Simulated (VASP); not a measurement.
# GaAs (Cm) in VASP: a series of runs

Runs on GaAs. Level: PBE. Tasks: single point, relaxation of cell and atoms.

Everything below comes from runs of VASP 6.6.1. Logs are shortened: lines on timing, memory, paths and dates and some standing lists are left out, and cuts for length are marked.

## (1) The cell of the first run

It takes space group Cm (No. 8, monoclinic). The conventional cell has a = 6.850 Å, b = 3.999 Å, c = 3.909 Å, α = 90.00°, β = 122.53°, γ = 90.00°. Within 2.9 Å of Ga (site symmetry m) lie 4 As at 2.18 to 2.60 Å. As (site symmetry m) has 4 Ga at 2.18 to 2.60 Å within 2.9 Å.

## (2) Single point, PBE

INCAR reads:

```
ALGO = Normal
EDIFF = 1E-6
ENCUT = 520
GGA = PE
ISIF = 2
ISMEAR = 0
LASPH = True
LCHARG = False
LREAL = False
LWAVE = False
NBANDS = 16
NELM = 100
PREC = Accurate
SIGMA = 0.1
```

KPOINTS reads:

```
k-points
0
Gamma
  6 6 6
```

POSCAR reads:

```
GaAs
1.0
    3.4251679700     -1.9994442800      0.0000000000
    3.4251679700      1.9994442800      0.0000000000
   -2.1023580800      0.0000000000      3.2956248700
Ga As
1 1
Direct
    0.9805656300      0.9805656300      0.9926327400
    0.7694343700      0.7694343700      0.2573672600
```

Potentials or basis: VASP PAW PBE potentials, release 64 (Ga_d, As).

Run with:

```console
$ cat potpaw_PBE.64/Ga_d/POTCAR potpaw_PBE.64/As/POTCAR > POTCAR
$ mpirun -np 1 vasp_std > vasp.out
```

OUTCAR:

```text
EDIFF = 1E-6
   ENCUT = 520
   GGA = PE
   ISIF = 2
   ISMEAR = 0
   LASPH = True
   LREAL = False
   NELM = 100
   PREC = Accurate

 ion  position               nearest neighbor table
   1  0.981  0.981  0.993-   2 2.18   2 2.43   2 2.60   2 2.60
   2  0.769  0.769  0.257-   1 2.18   1 2.43   1 2.60   1 2.60

  LATTYP: Found a base centered monoclinic cell.
 ALAT       =     6.8503359400
 B/A-ratio  =     0.5837507233
 C/A-ratio  =     0.5706433599
 COS(beta)  =    -0.5378114579

  Lattice vectors:

 A1 = (   3.4251679700,  -1.9994442800,   0.0000000000)
 A2 = (   3.4251679700,   1.9994442800,   0.0000000000)
 A3 = (  -2.1023580800,   0.0000000000,   3.2956248700)

Analysis of symmetry for initial positions (statically):
=====================================================================
 Subroutine PRICEL returns:
 Original cell was already a primitive cell.

 Routine SETGRP: Setting up the symmetry group for a
 base centered monoclinic supercell.

 Subroutine GETGRP returns: Found  2 space group operations
 (whereof  2 operations were pure point group operations)
 out of a pool of  4 trial point group operations.

The static configuration has the point symmetry C_1h.

Analysis of symmetry for dynamics (positions and initial velocities):
=====================================================================
 Subroutine PRICEL returns:
 Original cell was already a primitive cell.

 Routine SETGRP: Setting up the symmetry group for a
 base centered monoclinic supercell.

 Subroutine GETGRP returns: Found  2 space group operations
 (whereof  2 operations were pure point group operations)
 out of a pool of  4 trial point group operations.

The dynamic configuration has the point symmetry C_1h.

 Subroutine INISYM returns: Found  2 space group operations
 (whereof  2 operations are pure point group operations),
 and found     1 'primitive' translations

----------------------------------------------------------------------------------------

                                     Primitive cell

  volume of cell :      45.1397

  direct lattice vectors                    reciprocal lattice vectors
     3.425167970 -1.999444280  0.000000000     0.145978242 -0.250069484  0.093123019
     3.425167970  1.999444280  0.000000000     0.145978242  0.250069484  0.093123019
    -2.102358080  0.000000000  3.295624870     0.000000000  0.000000000  0.303432593

  length of vectors
     3.966050057  3.966050057  3.909098717     0.304164907  0.304164907  0.303432593

  position of ions in fractional coordinates (direct lattice)
     0.980565630  0.980565630  0.992632740
     0.769434370  0.769434370  0.257367260

  ion indices of the primitive-cell ions
   primitive index   ion index
                 1           1
                 2           2

----------------------------------------------------------------------------------------

 KPOINTS: k-points

Automatic generation of k-mesh.
 Grid dimensions read from file:
 generate k-points for:    6    6    6

 Generating k-lattice:

  Cartesian coordinates                     Fractional coordinates (reciprocal lattice)
     0.024329707 -0.041678247  0.015520503     0.166666667  0.000000000  0.000000000
     0.024329707  0.041678247  0.015520503     0.000000000  0.166666667  0.000000000
     0.000000000  0.000000000  0.050572099     0.000000000  0.000000000  0.166666667

  Length of vectors
     0.050694151  0.050694151  0.050572099

  Shift w.r.t. Gamma in fractional coordinates (k-lattice)
     0.000000000  0.000000000  0.000000000

 Subroutine IBZKPT returns following result:
 ===========================================

 Found     68 irreducible k-points:

 Following reciprocal coordinates:
            Coordinates               Weight
  0.000000  0.000000  0.000000      1.000000
  0.166667  0.000000  0.000000      4.000000
  0.333333 -0.000000  0.000000      4.000000
  0.500000  0.000000  0.000000      2.000000
  0.166667  0.166667  0.000000      2.000000
  0.333333  0.166667  0.000000      4.000000
[... 16 lines left out ...]
 -0.333333  0.166667  0.166667      4.000000
 -0.166667  0.166667  0.166667      4.000000
 [... further k-points ...]
   k-points           NKPTS =     68   k-points in BZ     NKDIM =     68   number of bands    NBANDS=     16
   number of dos      NEDOS =    301   number of ions     NIONS =      2
   total plane-waves  NPLWV =  27000
   dimension x,y,z NGX =    30 NGY =   30 NGZ =   30
   dimension x,y,z NGXF=    60 NGYF=   60 NGZF=   60
   ions per type =               1   1
   NGX,Y,Z   is equivalent  to a cutoff of  12.58, 12.58, 12.76 a.u.
   NGXF,Y,Z  is equivalent  to a cutoff of  25.15, 25.15, 25.52 a.u.
 SYSTEM =  unknown system
   PREC   = accura    normal or accurate (medium, high low for compatibility)
   ISTART =      0    job   : 0-new  1-cont  2-samecut
   ICHARG =      2    charge: 1-file 2-atom 10-const
   ISPIN  =      1    spin polarized calculation?
   LNONCOLLINEAR =      F non collinear calculations
   LSORBIT =      F    spin-orbit coupling
   LASPH  =      T    aspherical Exc in radial PAW
   ENCUT  =  520.0 eV  38.22 Ry    6.18 a.u.   7.37  7.37  7.27*2*pi/ulx,y,z
   NELM   =    100;   NELMIN=  2; NELMDL= -5     # of ELM steps
   EDIFF  = 0.1E-05   stopping-criterion for ELM
   LREAL  =      F    real-space projection
   EDIFFG = 0.1E-04   stopping-criterion for IOM
   NSW    =      0    number of steps for IOM
   IBRION =     -1    ionic relax: 0-MD 1-quasi-New 2-CG
   NFREE  =      0    steps in history (QN), initial steepest desc. (CG)
   ISIF   =      2    stress and relaxation
   ISYM   =      2    0-nonsym 1-usesym 2-fastsym
   POTIM  = 0.5000    time-step for ionic-motion
   TEBEG  =    0.0;   TEEND  =   0.0 temperature during run
   PSTRESS=    0.0 pullay stress
   NELECT =      18.0000    total number of electrons
   NUPDOWN=      -1.0000    fix difference up-down
   EMIN   =  10.00;   EMAX   =-10.00  energy-range for DOS
   EFERMI =   0.00;   METHOD = LEGACY
   ISMEAR =     0;   SIGMA  =   0.10  broadening in eV -4-tet -1-fermi 0-gaus
   EFERMI_NEDOS =   21; number of points for ismear=-14 and -15
   IALGO  =     38    algorithm
   IMIX   =      4    mixing-type and parameters
     AMIX     =   0.40;   BMIX     =  1.00
     AMIX_MAG =   1.60;   BMIX_MAG =  1.00
  volume/ion in A,a.u.               =      22.57       152.31
  Fermi-wavevector in a.u.,A,eV,Ry     =   1.204979  2.277079 19.755299  1.451974
  Thomas-Fermi vector in A             =   2.340688
   LORBIT       =      0    0 simple, 1 ext, 2 COOP (PROOUT), +10 PAW based schemes
   GGA     = PE    functional components
   LHFCALC =     F    Hartree Fock is set to
   AEXX    =    0.0000 exact exchange contribution
   IVDW    =     0    specifies the selected vdW correction
   LEPSILON=     F    determine dielectric tensor
   LRPA    =     F    only Hartree local field effects (RPA)
 non-spin polarized calculation
 Gauss-broadening in eV      SIGMA  =   0.10
  energy-cutoff  :      520.00
  volume of cell :       45.14
 maximum number of plane-waves:      1232
 NGX is ok and might be reduce to    30
   NGX = 15   NGY = 15   NGZ = 15

 number of electron      18.0000000 magnetization

 Free energy of the ion-electron system (eV)
  ---------------------------------------------------
  ext. energy  EPLUGINS =         0.00000000
  ---------------------------------------------------
  free energy    TOTEN  =        -7.77651417 eV

  energy without entropy =       -7.77601993  energy(sigma->0) =       -7.77626705

 E-fermi :   4.4516     XC(G=0):  -9.5834

 val. band max:        4.4278396951   @ k =   0.0000   0.0000   0.0000
 cond. band min:       4.4753281731   @ k =   0.0000   0.0000   0.0000
 fundamental gap:      0.0474884781
 Fermi energy:         4.4515680982

 k-point     1 :       0.0000    0.0000    0.0000
  band No.  band energies     occupation
      1     -11.1547      2.00000
      2     -11.0320      2.00000
      3     -11.0048      2.00000
      4     -10.9472      2.00000
      5     -10.9463      2.00000
      6      -8.8261      2.00000
[... 8 lines left out ...]
     15      13.8125      0.00000
     16      14.3908      0.00000

 k-point     2 :       0.1667    0.0000    0.0000
  band No.  band energies     occupation
      1     -11.1605      2.00000
      2     -11.0310      2.00000
      3     -11.0057      2.00000
      4     -10.9482      2.00000
      5     -10.9452      2.00000
      6      -8.5387      2.00000
[... 8 lines left out ...]
     15      13.0211      0.00000
     16      13.4747      0.00000

 k-point     3 :       0.3333   -0.0000    0.0000
  band No.  band energies     occupation
      1     -11.1755      2.00000
      2     -11.0275      2.00000
      3     -11.0064      2.00000
      4     -10.9494      2.00000
      5     -10.9402      2.00000
      6      -7.8145      2.00000
[... 8 lines left out ...]
     15      13.7250      0.00000
     16      13.9507      0.00000

 k-point     4 :       0.5000    0.0000    0.0000
  band No.  band energies     occupation
      1     -11.1841      2.00000
      2     -11.0255      2.00000
      3     -11.0067      2.00000
      4     -10.9491      2.00000
      5     -10.9368      2.00000
      6      -7.3099      2.00000
[... 8 lines left out ...]
     15      15.4115      0.00000
     16      16.3700      0.00000
[... 324 lines left out ...]
 k-point    22 :       0.5000    0.1667    0.1667
  band No.  band energies     occupation
      1     -11.1898      2.00000
      2     -11.0198      2.00000
      3     -10.9845      2.00000
      4     -10.9521      2.00000
      5     -10.9431      2.00000
      6      -6.7802      2.00000
[... 8 lines left out ...]
     15      16.0223      0.00000
     16      16.6485      0.00000

 k-point    23 :      -0.3333    0.1667    0.1667
  band No.  band energies     occupation
      1     -11.1810      2.00000
      2     -11.0224      2.00000
      3     -10.9903      2.00000
      4     -10.9586      2.00000
      5     -10.9389      2.00000
      6      -7.2064      2.00000
[... 8 lines left out ...]
     15      15.4392      0.00000
     16      16.7798      0.00000

 k-point    24 :      -0.1667    0.1667    0.1667
  band No.  band energies     occupation
      1     -11.1679      2.00000
      2     -11.0278      2.00000
      3     -11.0007      2.00000
      4     -10.9570      2.00000
      5     -10.9381      2.00000
      6      -7.8346      2.00000
[... 8 lines left out ...]
     15      15.0027      0.00000
     16      15.3691      0.00000

 [... further k-points ...]
[... 5 lines left out ...]
  --------------------------------------------------------------------------------------
  -------------------------------------------------------------------------------------
  Total        4.9216671     -0.3460378      1.4747093      0.0000000      0.0000000     -2.7696862
  in kB      174.6883212    -12.2821703     52.3429326      0.0000000      0.0000000    -98.3064918
  external PRESSURE =      71.5830278 kB  Pullay stress =       0.0000000 kB

 VOLUME and BASIS-vectors are now :
 -----------------------------------------------------------------------------
  energy-cutoff  :      520.00
  volume of cell :       45.14
      direct lattice vectors                 reciprocal lattice vectors
     3.425167970 -1.999444280  0.000000000     0.145978242 -0.250069484  0.093123019
     3.425167970  1.999444280  0.000000000     0.145978242  0.250069484  0.093123019
    -2.102358080  0.000000000  3.295624870     0.000000000  0.000000000  0.303432593

 POSITION                                       TOTAL-FORCE (eV/Angst)
 -----------------------------------------------------------------------------------
      4.63033      0.00000      3.27135         3.473944      0.000000     -0.504433
      4.72981      0.00000      0.84819        -3.473944      0.000000      0.504433
 -----------------------------------------------------------------------------------
    total drift:                               -0.000318     -0.000000     -0.000229

  FREE ENERGIE OF THE ION-ELECTRON SYSTEM (eV)
  ---------------------------------------------------
  free  energy   TOTEN  =        -7.7765141706 eV

  energy  without entropy=       -7.7760199265  energy(sigma->0) =       -7.77626705
```

Run time: 43 s. Hardware: 1 thread of Intel Xeon Platinum 8488C (Sapphire Rapids), shared host; peak memory 0.2 GiB.

Results:

| Property | Result |
| --- | --- |
| Free energy | -7.7765 eV |
| Pressure | 7.2 GPa |
| Largest force | 3.510 eV/Å |
| Band gap on the k mesh | 0.05 eV, direct |

Forces in eV/Å, atoms in the order of the input:
```
Ga   3.474  0.000 -0.504
As  -3.474  0.000  0.504
```

Levels at points of the mesh, in eV from the valence-band top:
| k point | band 5 | band 6 | band 7 | band 8 | band 9 | band 10 | band 11 | band 12 | band 13 | band 14 |
| --- | --- | --- | --- | --- | --- | --- | --- | --- | --- | --- |
| (0.00, 0.00, 0.00) | -15.37 | -13.25 | -1.24 | -0.45 | 0.00 | 0.05 | 2.79 | 2.89 | 4.34 | 7.05 |
| (0.50, 0.00, 0.00) | -15.36 | -11.74 | -6.67 | -2.06 | -1.18 | 0.29 | 3.05 | 5.12 | 7.15 | 9.73 |
| (0.50, 0.50, 0.00) | -15.36 | -10.98 | -7.27 | -3.20 | -2.94 | 0.77 | 1.66 | 9.32 | 9.72 | 10.40 |
| (0.00, 0.00, 0.50) | -15.37 | -11.56 | -7.34 | -2.13 | -0.83 | 0.70 | 3.30 | 5.26 | 7.37 | 9.40 |
| (0.50, 0.00, 0.50) | -15.36 | -10.79 | -7.37 | -3.30 | -3.00 | 0.81 | 1.02 | 9.52 | 9.70 | 10.66 |
| (0.50, 0.50, 0.50) | -15.38 | -11.13 | -7.90 | -2.19 | -1.36 | 0.68 | 3.92 | 4.61 | 7.34 | 9.45 |

Caveat: forces of over 1 eV/Å act on the atoms, so gaps and moduli don't describe the material at rest. A k mesh can miss the band edges.

## (3) Relaxation of cell and atoms, PBE

INCAR reads:

```
SYSTEM = GaAs
ALGO = Normal
EDIFF = 1E-6
EDIFFG = -0.04
ENCUT = 600
GGA = PE
IBRION = 2
ISIF = 3
ISMEAR = 0
LASPH = .True.
LCHARG = .False.
LREAL = .False.
LWAVE = .False.
NELM = 60
NSW = 90
PREC = Accurate
SIGMA = 0.1
```

KPOINTS reads:

```
k-points
0
Gamma
  6 6 6
  0 0 0
```

POSCAR is that of step 2.

Potentials or basis: VASP PAW PBE potentials, release 64 (Ga_d, As).

Run with:

```console
$ cat potpaw_PBE.64/Ga_d/POTCAR potpaw_PBE.64/As/POTCAR > POTCAR
$ mpirun -np 1 vasp_std > vasp.out
```

It took 3.1 min on 1 thread of Intel Xeon Platinum 8488C (Sapphire Rapids), shared host; peak memory 0.22 GiB.

Results (log left out):

- Free energy: -8.2506 eV
- Relaxed volume: 23.79 Å³/atom
- Relaxed cell: a = 4.069 Å, b = 4.069 Å, c = 4.067 Å, α = 120.04°, β = 120.04°, γ = 60.00°
- Space group after relaxing (to 0.05 Å): F-43m (No. 216)
- Energy gained by relaxing: 237.1 meV/atom
- Ionic steps: 11
- Pressure after relaxing: -0.1 GPa
- Largest force after relaxing: 0.020 eV/Å
- Band gap on the k mesh: 0.13 eV, direct

Forces on the atoms (eV/Å):
```
Ga  -0.002  0.000  0.020
As   0.002  0.000 -0.020
```

Stress tensor (GPa, compression positive):
```
-0.15  0.00  0.03
 0.00 -0.13  0.00
 0.03  0.00  0.07
```

Step by step:
```csv
step,energy change (eV),largest force (eV/Å),pressure (GPa),volume (Å³)
1,0.0000,3.5104,7.14,45.14
2,-0.2327,0.7595,-1.60,51.64
3,-0.4276,0.7387,-0.63,48.27
4,-0.4287,0.7477,-0.47,48.15
5,-0.4291,0.7614,-0.33,48.03
6,-0.4630,0.0840,-0.36,47.93
7,-0.4632,0.0442,-0.37,47.92
8,-0.4720,0.0699,0.00,47.55
9,-0.4735,0.0916,0.31,47.29
10,-0.4735,0.0898,0.32,47.31
11,-0.4743,0.0197,-0.07,47.58
```

Final structure:
```xyz
2
Lattice="3.5224 -2.0344 -0.0997 3.5224 2.0344 -0.0997 -2.2563 0.0000 3.3837" Properties=species:S:1:pos:R:3 pbc="T T T"
Ga    4.7885    0.0000    3.1835
As    4.7195    0.0000    0.6970
```

Levels at points of the mesh, in eV from the valence-band top:
| k point | band 6 | band 7 | band 8 | band 9 | band 10 | band 11 | band 12 | band 13 |
| --- | --- | --- | --- | --- | --- | --- | --- | --- |
| (0.00, 0.00, 0.00) | -12.37 | -0.01 | 0.00 | 0.00 | 0.13 | 3.70 | 3.70 | 3.72 |
| (0.50, 0.00, 0.00) | -10.76 | -6.37 | -1.07 | -1.06 | 0.85 | 4.60 | 4.62 | 7.69 |
| (0.50, 0.50, 0.00) | -10.08 | -6.59 | -2.51 | -2.51 | 1.55 | 1.67 | 9.75 | 9.75 |
| (0.00, 0.00, 0.50) | -10.75 | -6.38 | -1.08 | -1.07 | 0.85 | 4.60 | 4.61 | 7.69 |
| (0.50, 0.00, 0.50) | -10.08 | -6.59 | -2.51 | -2.50 | 1.55 | 1.67 | 9.75 | 9.75 |
| (0.50, 0.50, 0.50) | -10.76 | -6.37 | -1.07 | -1.06 | 0.86 | 4.60 | 4.62 | 7.69 |
